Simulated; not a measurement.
LuPd3 (AuCu3-type structure)

The computed numbers are results of PBE, scalar-relativistic (no spin polarisation) in a plane-wave PAW code at 420 eV, Γ-centred 8×8×8 mesh, 0.05 eV Gaussian smearing; PAW files: the program's generated set soft_2.

```yaml
crystal:
  lattice:
    - [4.08804, 0.00000, 0.00000]
    - [0.00000, 4.08804, 0.00000]
    - [0.00000, 0.00000, 4.08804]
  atoms:
    - { symbol: Lu, position: [0.00000, 0.00000, 0.00000] }
    - { symbol: Pd, position: [0.00000, 0.50000, 0.50000] }
    - { symbol: Pd, position: [0.50000, 0.50000, 0.00000] }
    - { symbol: Pd, position: [0.50000, 0.00000, 0.50000] }
```

The start was a prototype's sites filled with these elements; the Crystallography Open Database holds the compound in this structure.

The run above is the reference. The same cell was run again with other input settings; several of them aren't fit for production, so the rows show the settings' effect and aren't properties of the material.

| keys changed | outcome | ΔE (meV/atom) | P (GPa) | gap on the mesh (eV) | cell moment (μB) | largest force component (eV/Å) | SCF iterations | rough core-seconds | new warnings |
| --- | --- | --- | --- | --- | --- | --- | --- | --- | --- |
| none (reference) | converged | 0.0 | 0.0 | metal | – | 0.000 | – | – | – |
| basis.ecutwfc: 420 → "350 eV"; hamiltonian.pseudopotentials: {"kind": "paw", "source": "jth"}; scf.mixing.preconditioner: "ldos" | converged | – | 2.4 | metal | – | 0.000 | 10 | 8 | cutoff below recommended; radial quadrature taken |
| kpoints.mp_grid.grid: [8, 8, 8] → [10, 10, 10]; hamiltonian.hubbard: {"sites": [{"species": "Pd", "l": "d", "u_eff": 3.0}], "double_counting": "fll"} | converged | – | 2.2 | metal | – | 0.000 | 10 | 18 | filled band counts differ across k points |
| basis.ecutwfc: 420 → "800 eV"; scf.occupations.method: "gaussian" → "cold"; scf.occupations.width: 0.05 → 0.1; kpoints.mp_grid.grid: [8, 8, 8] → [4, 4, 4] | converged | -11.3 | 0.2 | metal | – | 0.000 | 8 | 6 | – |
| scf.mixing.algorithm: "msr1"; scf.mixing.beta: 0.7; scf.mixing.ndim: 2; scf.convergence.dr2_threshold: 1e-06 | converged | 0.0 | 0.0 | metal | – | 0.000 | 10 | 8 | force scf threshold loose; stress scf threshold loose |
| scf.initial_density.chi_scale: 0.3 | converged | 0.0 | 0.0 | metal | – | 0.000 | 12 | 12 | – |

These changes also left energy (to 0.1 meV/atom), pressure, gap, moment and forces as in the reference: scf.initial_density.chi_scale: 0.0.

ΔE is the energy with the smearing extrapolated to zero. It is left out where the change alters the Hamiltonian or the spin treatment. The varied runs start from atomic densities (corrected by the program's trained start where that serves), with the default search for lower states unless a row changes it.

What happens with these changes: hamiltonian.xc: "pbe" → "lda"; hamiltonian.dispersion: "d3bj"?

outcome converged, P (GPa) -17.8, gap on the mesh (eV) metal, largest force component (eV/Å) 0.000, SCF iterations 8, rough core-seconds 8, new warnings dispersion damping borrowed.

What happens with these changes: scf.occupations.width: 0.05 → null; scf.occupations.method: "gaussian" → "tetrahedron"?

outcome converged, ΔE (meV/atom) -1.2, P (GPa) 0.1, gap on the mesh (eV) metal, largest force component (eV/Å) 0.000, SCF iterations 8, rough core-seconds 11, new warnings band table not solved further; tetrahedron derivatives may miss energy slope.

Changing scf.initial_density.chi_scale only steers the path to self-consistency, so the energy stays within 0.5 meV/atom.

Other pseudopotential files need their own cutoff; where it is too low, pressure and moments show the cutoff and not the files.

The pair part of a dispersion correction pulls inward (a three-body part mostly pushes out), and in metals and ionic crystals with large ions it often overbinds.

1 further run (cut off, refused for memory, with changed atoms or starts, or in doubt) is left out.

Of the reference: No spin–orbit coupling, a notable omission for heavy elements. The relaxed cell is 4 % larger in volume than the cell of this structure in the Crystallography Open Database (16.35 Å³/atom, 1973).
